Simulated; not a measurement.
## Structure search for Ho4Ti

All numbers below come from an electronic-structure code, DFT PBE, scalar-relativistic, plane waves, PAW, and for the lanthanide a 4f-in-core norm-conserving potential. Settings: cutoff 690 eV, Γ-centred meshes spaced at most about 0.3 Å⁻¹, and about 0.25 Å⁻¹ or finer for metals (2π included), Gaussian smearing. Spin is collinear in cells that carry moments; the others ran without spin or lost their moments.

Formation energies are uncorrected and refer to the elements' standard structures at the same level.

All energies are static (0 K, no zero-point motion). Larger cells and other orderings weren't all tried, so the list isn't exhaustive. Another magnetic order may lie lower.

Invented guesses were relaxed alike, and ends that match in structure, energy and magnetic state were merged. ΔE counts from the first row. Coordination counts all near atoms (those within 1.25 times the shortest distance at each site; a plus sign parts nearer from farther groups; a slash parts the counts of unlike sites). The ends were matched against large subsets of the Crystallography Open Database and the Materials Project, so a missing match doesn't prove that a structure is unreported.

| # | reached from | type and space group | atoms | Å³/atom | coordination | ΔE (meV/atom) | gap on mesh (eV) | moments | in databases |
| --- | --- | --- | --- | --- | --- | --- | --- | --- | --- |
| 1 | random cell | I4/mmm (No. 139) | 5 | 29.3 | Ho 8+2, Ti 8+2 | 0 | 0.00 | parallel, 1.4 μB | no match |
| 2 | NbF4 type (I4/mmm) | I4/mmm (No. 139) | 5 | 30.0 | Ho 2/1+4, Ti 6 | 71 | 0.00 | parallel, 0.8 μB | no match |
| 3 | random cell | Pm-3m (No. 221) | 5 | 30.9 | Ho 2/12+8, Ti 6 | 171 | 0.00 | none | no match |

The lowest: Space group I4/mmm (No. 139), tetragonal, a = 8.759 Å, c = 3.821 Å. Ho is surrounded by 2 Ti at 3.08 Å, 6 Ho at 3.37–3.42 Å and 3 Ho at 3.82–3.92 Å; around Ti lie 8 Ho at 3.08 Å and 2 Ti at 3.82 Å. Its energy over the elements is +0.31 eV/atom. It can't be a ground state, since the elements alone are lower. An observed structure of this formula, if there is one, may be missing.

```xyz
5
Lattice="-4.3794 4.3794 1.9107 4.3794 -4.3794 1.9107 4.3794 4.3794 -1.9107" Properties=species:S:1:pos:R:3 pbc="T T T"
Ho    2.4173    0.0000    1.9107
Ho    1.9621    4.3794    0.0000
Ho    0.0000    2.4173    1.9107
Ho    4.3794    1.9621    0.0000
Ti    0.0000    0.0000    0.0000
```

The second: Space group I4/mmm (No. 139), tetragonal, a = 5.395 Å, c = 10.307 Å. Ho on a site of symmetry mmm has 2 Ti at 2.70 Å, 4 Ho at 3.51 Å and 8 Ho at 3.81–3.96 Å; Ho on a site of symmetry 4mm has 1 Ti at 2.90 Å, 4 Ho at 3.51 Å and 8 Ho at 3.87–3.96 Å; around Ti lie 4 Ho at 2.70 Å and 2 Ho at 2.90 Å. Counting all near atoms, the first has Ho 8+2, Ti 8+2 and the second has Ho 2/1+4, Ti 6. Cells relaxed within their symmetry can be saddle points. Some candidate types were left out of the draw beforehand, so a known form may be missing.

The lanthanide is trivalent by construction, without f bands, f moments or other valences. The reference runs of the other elements, and any phases without the lanthanide, used 420 eV, which shifts energies against them by under 10 meV/atom. The lanthanide's reference is the lowest of its hcp, dhcp and fcc cells.
